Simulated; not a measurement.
## Cd₃TeS₂: competing structures

All numbers below come from DFT PBE, scalar-relativistic, plane waves, PAW. All cells share a 420 eV cutoff and Γ-centred k meshes spaced at most about 0.3 Å⁻¹ (about 0.25 or finer for metals, 2π included). No spin polarisation.

Formation energies are uncorrected and refer to the elements' standard structures at the same level.

These are static total energies at zero pressure. The comparison covers the computed candidates alone. Weakly bound directions are ill-defined at this level, which has no dispersion term (P-6m2), and this can change margins and order among such cells. These runs have no spin–orbit coupling, which can matter for Te. The zero gap of P6/mmm may come from the functional, which often closes small gaps. The reference forms of S and Te are held partly by dispersion forces, which this level lacks.

Invented guesses were relaxed alike, and ends that match in structure were merged. ΔE counts from the first row. Coordination counts S or Te atoms around Cd (for each partner element, those within 1.25 times its shortest distance or 1.15 times the sum of covalent radii, where it is the nearest in units of that sum or under 1.3; the shortest distance is added where it exceeds 1.18 times the sum of covalent radii; a slash parts the counts of unlike sites). The ends were matched against large subsets of the Crystallography Open Database and the Materials Project, so a missing match doesn't prove that a structure is unreported.

| # | reached from | type and space group | atoms | Å³/atom | coordination | ΔE (meV/atom) | gap on mesh (eV) | in databases |
| --- | --- | --- | --- | --- | --- | --- | --- | --- |
| 1 | Li3HoSb2 type (P-3m1) | P-3m1 (No. 164) | 6 | 23.3 | Cd 6 | 0 | 0.00 | no match |
| 2 | TbSi2Rh3 type (P6/mmm) | P6/mmm (No. 191) | 6 | 25.2 | Cd 4 | 306 | 0.00 | no match |
| 3 | MgSc3Ru2 type (P4/mmm) | P4/mmm (No. 123) | 6 | 22.4 | Cd 8/8 from 3.0 Å | 385 | 0.00 | no match |
| 4 | random cell | P4/mmm (No. 123) | 6 | 27.6 | Cd 2/4 from 3.1 Å | 438 | 0.00 | no match |
| 5 | Eu2Ge3Au type (P-6m2) | P-6m2 (No. 187) | 6 | 31.8 | Cd 3/6 from 3.0 Å | 477 | 0.00 | no match |

The lowest: Space group P-3m1 (No. 164), trigonal, a = 4.010 Å, c = 10.034 Å. Cd on a site of symmetry 3m is surrounded by 3 S at 2.77 Å and 3 Te at 3.02 Å; around Cd on a site of symmetry -3m lie 6 S at 2.79 Å; around Te lie 6 Cd at 3.02 Å; around S lie 6 Cd at 2.77–2.79 Å. Its energy over the elements is −0.41 eV/atom. It lies below the elements, which doesn't yet make it stable against other compounds or structures. An observed structure of this formula, if there is one, may be missing.

```
CELL_PARAMETERS angstrom
4.00951 0.00000 0.00000
-2.00476 3.47234 0.00000
0.00000 0.00000 10.03396
ATOMIC_POSITIONS crystal
Cd 0.66667 0.33333 0.19325
Cd 0.33333 0.66667 0.80675
Cd 0.00000 0.00000 0.50000
Te 0.00000 0.00000 0.00000
S 0.66667 0.33333 0.65484
S 0.33333 0.66667 0.34516
```

The second: Space group P6/mmm (No. 191), hexagonal, a = 7.014 Å, c = 3.548 Å. Cd is surrounded by 4 S at 2.69 Å, 6 Cd at 3.51–3.55 Å and 4 Te at 3.93 Å; around Te lie 2 Te at 3.55 Å, 12 Cd at 3.93 Å and 6 S at 4.05 Å; S has 6 Cd at 2.69 Å, 2 S at 3.55 Å, 3 Te at 4.05 Å and 3 S at 4.05 Å. Counting S or Te atoms around Cd, the first has Cd 6 and the second has Cd 4. Cells relaxed within their symmetry can be saddle points.

```cif
data_structure
_symmetry_space_group_name_H-M 'P6/mmm'
_symmetry_Int_Tables_number 191
_cell_length_a 7.0141
_cell_length_b 7.0141
_cell_length_c 3.5483
_cell_angle_alpha 90.000
_cell_angle_beta 90.000
_cell_angle_gamma 120.000
_cell_volume 151.18
loop_
_atom_site_label
_atom_site_type_symbol
_atom_site_symmetry_multiplicity
_atom_site_Wyckoff_symbol
_atom_site_fract_x
_atom_site_fract_y
_atom_site_fract_z
_atom_site_occupancy
Cd1 Cd 3 g 0.00000 0.50000 0.50000 1
Te1 Te 1 a 0.00000 0.00000 0.00000 1
S1 S 2 c 0.33333 0.66667 0.00000 1
```

Some structure types and database cells were kept out of the candidates from the start, so a known form may be missing.
